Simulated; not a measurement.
Theory: DFT PBE, scalar-relativistic, plane waves, PAW. All cells share a 420 eV cutoff and Γ-centred k meshes spaced at most about 0.3 Å⁻¹ (about 0.25 or finer for metals, 2π included). No spin polarisation.

All energies are static (0 K, no zero-point motion).

Compare these two cells of Ca₂Sn₂N, each relaxed at this level.

A.

```cif
data_structure
_symmetry_space_group_name_H-M 'I4/mmm'
_symmetry_Int_Tables_number 139
_cell_length_a 5.0364
_cell_length_b 5.0364
_cell_length_c 8.8061
_cell_angle_alpha 90.000
_cell_angle_beta 90.000
_cell_angle_gamma 90.000
_cell_volume 223.37
loop_
_atom_site_label
_atom_site_type_symbol
_atom_site_symmetry_multiplicity
_atom_site_Wyckoff_symbol
_atom_site_fract_x
_atom_site_fract_y
_atom_site_fract_z
_atom_site_occupancy
Ca1 Ca 4 c 0.50000 0.00000 0.00000 1
Sn1 Sn 4 e 0.00000 0.00000 0.24735 1
N1 N 2 b 0.50000 0.50000 0.00000 1
```

B.

```cif
data_structure
_symmetry_space_group_name_H-M 'P6_3/mmc'
_symmetry_Int_Tables_number 194
_cell_length_a 3.5482
_cell_length_b 3.5482
_cell_length_c 21.9160
_cell_angle_alpha 90.000
_cell_angle_beta 90.000
_cell_angle_gamma 120.000
_cell_volume 238.95
loop_
_atom_site_label
_atom_site_type_symbol
_atom_site_symmetry_multiplicity
_atom_site_Wyckoff_symbol
_atom_site_fract_x
_atom_site_fract_y
_atom_site_fract_z
_atom_site_occupancy
Ca1 Ca 4 f 0.66667 0.33333 0.94268 1
Sn1 Sn 4 f 0.33333 0.66667 0.68441 1
N1 N 2 a 0.00000 0.00000 0.00000 1
```

Question: Which form is favoured at zero pressure, and by what margin per atom?

Answer: B is lower, by 64 meV/atom. A has space group I4/mmm (No. 139), 22.3 Å³/atom and no gap on its mesh; B has space group P6_3/mmc (No. 194), 23.9 Å³/atom and no gap. The lower one is the more open, so pressure narrows the difference. In A, around Ca lie 2 N at 2.52 Å, 8 Sn at 3.33–3.36 Å and 4 Ca at 3.56 Å; Sn has 1 N at 2.22 Å, 8 Ca at 3.33–3.36 Å and 4 Sn at 3.56 Å; N is surrounded by 2 Sn at 2.22 Å and 4 Ca at 2.52 Å. In B, Ca is surrounded by 3 N at 2.40 Å, 3 Ca at 3.24 Å, 3 Sn at 3.46 Å and 6 Ca at 3.55 Å; Sn has 1 Sn at 2.88 Å, 3 Ca at 3.46 Å and 6 Sn at 3.55 Å; around N lie 6 Ca at 2.40 Å. Both come from invented guesses.

A magnetic state wasn't ruled out in cells without spin, among them I4/mmm. Cells relaxed within their symmetry can be saddle points.
